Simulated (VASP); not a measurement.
# VASP inputs for CaS (rocksalt)

INCAR, step 1 (ground state)

```
LREAL = .FALSE.
NELM = 120
SIGMA = 0.01
ENCUT = 400
LCHARG = .FALSE.
LWAVE = .TRUE.
ISMEAR = 0
EDIFF = 1E-7
GGA = PE
PREC = Accurate
LASPH = .TRUE.
```

INCAR, step 2 (empty bands)

```
NELM = 1
SIGMA = 0.01
LOPTICS = .TRUE.
ISMEAR = 0
LCHARG = .FALSE.
LASPH = .TRUE.
PREC = Accurate
EDIFF = 1E-7
ALGO = Exact
LWAVE = .TRUE.
ENCUT = 400
NBANDS = 350
GGA = PE
LREAL = .FALSE.
ISTART = 1
```

INCAR, step 3 (GW)

```
NOMEGA = 64
ISTART = 1
LCHARG = .FALSE.
LWAVE = .FALSE.
GGA = PE
NELMGW = 1
ENCUTGWSOFT = 220
LASPH = .TRUE.
NELM = 120
PREC = Accurate
ISMEAR = 0
SIGMA = 0.01
ENCUT = 400
ENCUTGW = 220
EDIFF = 1E-7
NBANDS = 350
NBANDSGW = 16
LREAL = .FALSE.
ALGO = EVGW0
PRECFOCK = Fast
```

KPOINTS

```
KPOINTS created by Atomic Simulation Environment
0
Gamma
4 4 4
0 0 0
```

POSCAR

```
Ca S
 1.0000000000000000
     0.0000000000000000    2.8479451032394798    2.8479451032394798
     2.8479451032394798    0.0000000000000000    2.8479451032394798
     2.8479451032394798    2.8479451032394798    0.0000000000000000
 Ca  S
   1   1
Cartesian
  0.0000000000000000 -0.0000000000000000 -0.0000000000000000
  2.8479451032394798  2.8479451032394798  2.8479451032394798
```

VASP ran with the GW set of PAW datasets (16 valence electrons in the cell).

**Question.** Predict the results.

**Answer.** PBE gap on the mesh 2.36 eV; G₀W₀ gap on the mesh 4.27 eV.
